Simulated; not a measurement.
Method: DFT PBE, scalar-relativistic, plane waves, PAW, and for the lanthanide a 4f-in-core norm-conserving potential. All cells share a 660 eV cutoff and Γ-centred k meshes spaced at most about 0.3 Å⁻¹ (about 0.25 or finer for metals, 2π included). Spin is collinear in cells that carry moments; the others ran without spin or lost their moments.

Temperature and zero-point effects are left out.

Problem. Which of these relaxed structures of PrWS4 is the lowest in energy?
A. (parallel moments up to 0.9 μB) Space group P4/mmm (No. 123), tetragonal, a = 4.380 Å, c = 6.652 Å. Pr is surrounded by 8 S at 2.91 Å; around S lie 2 W at 2.60 Å, 1 S at 2.82 Å, 2 Pr at 2.91 Å and 4 S at 3.10 Å; around W lie 8 S at 2.60 Å.
B. (no moments) Space group P6/mmm (No. 191), hexagonal, a = 4.347 Å, c = 6.534 Å. Pr is surrounded by 12 S at 3.13 Å and 2 W at 3.27 Å; W has 12 S at 2.87 Å and 2 Pr at 3.27 Å; around S lie 3 S at 2.51 Å, 1 S at 2.78 Å, 3 W at 2.87 Å and 3 Pr at 3.13 Å.

Solution. A. The other, B, lies 0.72 eV/atom higher. Counting S atoms around Pr and W (those within 1.25 times the shortest such distance or 1.15 times the sum of covalent radii, 1.27 where that leaves under three): A has Pr 8, W 8; B has Pr 12, W 12. Both come from invented guesses.

Spin–orbit coupling, which can matter for W, is left out. In P6/mmm an odd number of valence electrons (the lanthanide is held trivalent, its 4f shell in the core) allows no gap without spin; another valence of the lanthanide, a larger cell or a magnetic state could open one. A magnetic state wasn't ruled out in cells without spin, among them P6/mmm. The magnetic state reached may not be the lowest. Cells relaxed within their symmetry can be saddle points. Some structure types and database cells were kept out of the candidates from the start, so a known form may be missing.

The lanthanide is trivalent by construction, without f bands, f moments or other valences.
